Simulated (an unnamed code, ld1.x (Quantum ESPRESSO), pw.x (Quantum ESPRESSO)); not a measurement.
## iron: does the ultrasoft potential hold in the solid?

ld1.x (Quantum ESPRESSO) 7.5 input, shortened:

```
&input
   title='Fe', zed=26., rel=1, dft='PBE', iswitch=3,
   config='[Ar] 3d6 4s1.75 4p0'
 /
 &inputp
   pseudotype=3, tm=.true., lloc=-2, rcloc=2.10,
   nlcc=.true., new_core_ps=.true.,
   which_augfun='PSQ', rmatch_augfun_nc=.true.
 /
6
4S  1  0   1.75   0.00  2.10  3.44  0.0
4S  1  0   0.00  -0.15  2.10  3.44  0.0
3P  2  1   6.00   0.00  1.65  1.80  0.0
4P  3  1   0.00   0.00  1.65  1.80  0.0
3D  3  2   6.00   0.00  1.25  1.35  0.0
3D  3  2   0.00   2.30  1.25  1.35  0.0
 &test
   configts(1)='3p6 3d6 4s1.75 4p0'
 /
```

Atomic tests: cutoffs needed: 60 Ry and 100 Ry (the cutoffs (Ry, on a coarse ladder) from which the occupation-weighted sum of valence levels, in a spherical-Bessel basis at the reference potential, stays within 10 and 1 mRy of its value at 400 Ry); ghost test: no extra level below or beside the all-electron valence levels (s, p, d, f tested) (spherical-Bessel basis up to 400 Ry, 20 bohr box); configuration tests: test run stopped at test 4 of 7 (negative rho), 1 before it not solved.

Crystal test: fcc Fe in pw.x 7.5, no spin, 16³ k-points, Fermi–Dirac smearing 0.01 Ry, cutoffs 120/900 Ry. The reference is all-electron LAPW (unnamed code) with the same functional, mesh and smearing; V0 and B0 come from Birch–Murnaghan fits to the pressures at five volumes. Errors are pseudo minus all-electron; Δ is the rms difference of the E(V) curves that follow from these fits, minima aligned, over ±6 % about the mean V0. Mesh and smearing are coarse, so the numbers serve the comparison and aren't converged zero-temperature values; the lattice is a test structure that the element need not adopt. Spin polarisation and strong correlation are left out, which matters for this element.

All-electron: a0 = 3.453 Å (V0 = 10.29 Å³/atom), B0 = 280.2 GPa.

**Question.** How far does the potential miss the all-electron equation of state?

**Answer.** mean pressure error (GPa): +13.13; a0 (Å): 3.507; a0 error (%): +1.57; B0 error (%): -8.1; Δ (meV/atom): 28.5. The largest radius (3.44 bohr) exceeds half the bond length (2.31 bohr), so the spheres overlap, which is one possible source of error among others. This is a poor potential for the solid. Atomic configuration tests: test run stopped at test 4 of 7 (negative rho), 1 before it not solved.

| V (Å³/atom) | P all-electron (GPa) | P pseudo (GPa) |
| --- | --- | --- |
| 9.765 | 16.73 | 31.15 |
| 10.022 | 8.01 | 21.83 |
| 10.279 | 0.43 | 13.68 |
| 10.536 | -6.15 | 6.27 |
| 10.793 | -11.87 | -0.16 |

**Question.** At the middle volume, how do free energy and pressure move when the wave cutoff is lowered (ecutrho held at 900 Ry)?

**Answer.**

```tsv
cutoff (Ry)	shift of F (meV/atom)	shift of P (GPa)
54	+240.7	-20.11
72	+85.7	-1.43
96	+6.9	-1.11
```

The run at the middle volume (145 k-points, 8 iterations) took about 55 s on one core of a shared host (Neoverse-V1, 32 threads, 247 GiB, load 9).
